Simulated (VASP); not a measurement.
# V: Hubbard U by linear response

V, P6_3/mmc (no. 194), 8 atoms in the cell. LDA, linear-response Hubbard U; PAW potentials V_sv (LDA set).

Shifted element: V; Shifted shell (l): 2; Cell repeated: 2 × 2 × 1; Shifts (eV): -0.2, 0.2; Shifts on single spins too: yes.

## Input

INCAR.step1:
```
PREC     = Accurate       # precision mode
ENCUT    = 450            # plane-wave cutoff, eV
EDIFF    = 1E-7           # SCF threshold, eV
NELM     = 200            # most SCF steps
ALGO     = Normal         # electronic algorithm
ISMEAR   = 1              # smearing method
SIGMA    = 0.1            # smearing width, eV
LREAL    = False          # projectors in reciprocal space
LASPH    = True           # aspherical terms in the spheres
LMAXMIX  = 4              # l up to which the mixer works
LORBIT   = 11             # projections on sites
LWAVE    = True           # write WAVECAR
LCHARG   = True           # write CHGCAR
GGA      = CA             # functional
VOSKOWN  = 1            
ISPIN    = 2              # spin polarisation
MAGMOM   = 2.5 2.5 2.5 2.5 2.5 2.5 2.5 2.5 # initial moments
AMIX     = 0.2          
BMIX     = 1E-4         
AMIX_MAG = 0.8          
BMIX_MAG = 1E-4          
```

INCAR.step2, as INCAR.step1 but for:
```
- LWAVE = True
- LCHARG = True
+ LWAVE = False
+ LCHARG = False
+ LDAU = True
+ LDAUTYPE = 3
+ LDAUL = 2 -1
+ LDAUU = -0.2 0
+ LDAUJ = -0.2 0
+ LDAUPRINT = 1
+ ISTART = 1
+ ICHARG = 11
```

INCAR.step3, as INCAR.step2 but for:
```
- ICHARG = 11
+ ICHARG = 1
```

INCAR.step4, as INCAR.step3 but for:
```
- LDAUU = -0.2 0
- LDAUJ = -0.2 0
- ICHARG = 1
+ LDAUU = 0.2 0
+ LDAUJ = 0.2 0
+ ICHARG = 11
```

INCAR.step5, as INCAR.step4 but for:
```
- ICHARG = 11
+ ICHARG = 1
```

INCAR.step6, as INCAR.step5 but for:
```
- LDAUU = 0.2 0
- LDAUJ = 0.2 0
- ICHARG = 1
+ LDAUU = -0.2 0
+ LDAUJ = 0 0
+ ICHARG = 11
```

INCAR.step7, as INCAR.step6 but for:
```
- ICHARG = 11
+ ICHARG = 1
```

INCAR.step8, as INCAR.step7 but for:
```
- LDAUU = -0.2 0
- ICHARG = 1
+ LDAUU = 0.2 0
+ ICHARG = 11
```

INCAR.step9, as INCAR.step8 but for:
```
- ICHARG = 11
+ ICHARG = 1
```

INCAR.step10, as INCAR.step9 but for:
```
- LDAUU = 0.2 0
- LDAUJ = 0 0
- ICHARG = 1
+ LDAUU = 0 0
+ LDAUJ = -0.2 0
+ ICHARG = 11
```

INCAR.step11, as INCAR.step10 but for:
```
- ICHARG = 11
+ ICHARG = 1
```

INCAR.step12, as INCAR.step11 but for:
```
- LDAUJ = -0.2 0
- ICHARG = 1
+ LDAUJ = 0.2 0
+ ICHARG = 11
```

INCAR.step13, as INCAR.step12 but for:
```
- ICHARG = 11
+ ICHARG = 1
```

KPOINTS:
```
k-points
0
Gamma
  6 6 6
```

POSCAR:
```
V
1.0
    5.2085882054      0.0000000000      0.0000000000
   -2.6042941026      4.5107697036      0.0000000000
    0.0000000000      0.0000000000      4.7233360000
V V
1 7
Direct
    0.1666666666      0.3333333334      0.2500000000
    0.1666666666      0.8333333333      0.2500000000
    0.6666666666      0.3333333334      0.2500000000
    0.6666666666      0.8333333333      0.2500000000
    0.3333333334      0.1666666666      0.7500000000
    0.3333333333      0.6666666666      0.7500000000
    0.8333333334      0.1666666666      0.7500000000
    0.8333333334      0.6666666666      0.7500000000
```

Commands (each step's output is kept before the next begins):
```
cat potpaw_LDA.64/V_sv/POTCAR potpaw_LDA.64/V_sv/POTCAR > POTCAR
cp INCAR.step1 INCAR
mpirun -np 4 vasp_std > vasp.out
cp CHGCAR CHGCAR.0
cp WAVECAR WAVECAR.0
cp INCAR.step2 INCAR
mpirun -np 4 vasp_std > vasp.out
cp CHGCAR.0 CHGCAR
cp WAVECAR.0 WAVECAR
cp INCAR.step3 INCAR
mpirun -np 4 vasp_std > vasp.out
cp CHGCAR.0 CHGCAR
cp WAVECAR.0 WAVECAR
cp INCAR.step4 INCAR
mpirun -np 4 vasp_std > vasp.out
cp CHGCAR.0 CHGCAR
cp WAVECAR.0 WAVECAR
cp INCAR.step5 INCAR
mpirun -np 4 vasp_std > vasp.out
cp CHGCAR.0 CHGCAR
cp WAVECAR.0 WAVECAR
cp INCAR.step6 INCAR
mpirun -np 4 vasp_std > vasp.out
cp CHGCAR.0 CHGCAR
cp WAVECAR.0 WAVECAR
cp INCAR.step7 INCAR
mpirun -np 4 vasp_std > vasp.out
cp CHGCAR.0 CHGCAR
cp WAVECAR.0 WAVECAR
cp INCAR.step8 INCAR
mpirun -np 4 vasp_std > vasp.out
cp CHGCAR.0 CHGCAR
cp WAVECAR.0 WAVECAR
cp INCAR.step9 INCAR
mpirun -np 4 vasp_std > vasp.out
cp CHGCAR.0 CHGCAR
cp WAVECAR.0 WAVECAR
cp INCAR.step10 INCAR
mpirun -np 4 vasp_std > vasp.out
cp CHGCAR.0 CHGCAR
cp WAVECAR.0 WAVECAR
cp INCAR.step11 INCAR
mpirun -np 4 vasp_std > vasp.out
cp CHGCAR.0 CHGCAR
cp WAVECAR.0 WAVECAR
cp INCAR.step12 INCAR
mpirun -np 4 vasp_std > vasp.out
cp CHGCAR.0 CHGCAR
cp WAVECAR.0 WAVECAR
cp INCAR.step13 INCAR
mpirun -np 4 vasp_std > vasp.out
```

## Result

- U (eV): 5.3
- U from spin-resolved response (eV): 5.3
- J from spin-resolved response (eV): 0.5
- Bare response (electrons/eV): 1.285
- Relaxed response (electrons/eV): 0.165

Electrons in the shifted shell, density kept fixed:

| Shift (eV) | Electrons |
|---|---|
| -0.20 | 2.851 |
| 0.00 | 3.102 |
| 0.20 | 3.365 |

Electrons in the shifted shell, density relaxed:

| Shift (eV) | Electrons |
|---|---|
| -0.20 | 3.069 |
| 0.00 | 3.102 |
| 0.20 | 3.135 |

Limits: The slopes are limited by the printed digits (0.001 electrons) and by how far each density was converged; images of the shifted atom lie 4.7 Å apart, and larger cells weren't run; one step of the last printed digit moves U by about 0.1 eV.

VASP 6.6.1 took 524 s on 4 cores (Intel Xeon 6975P-C (Granite Rapids)), a shared host.
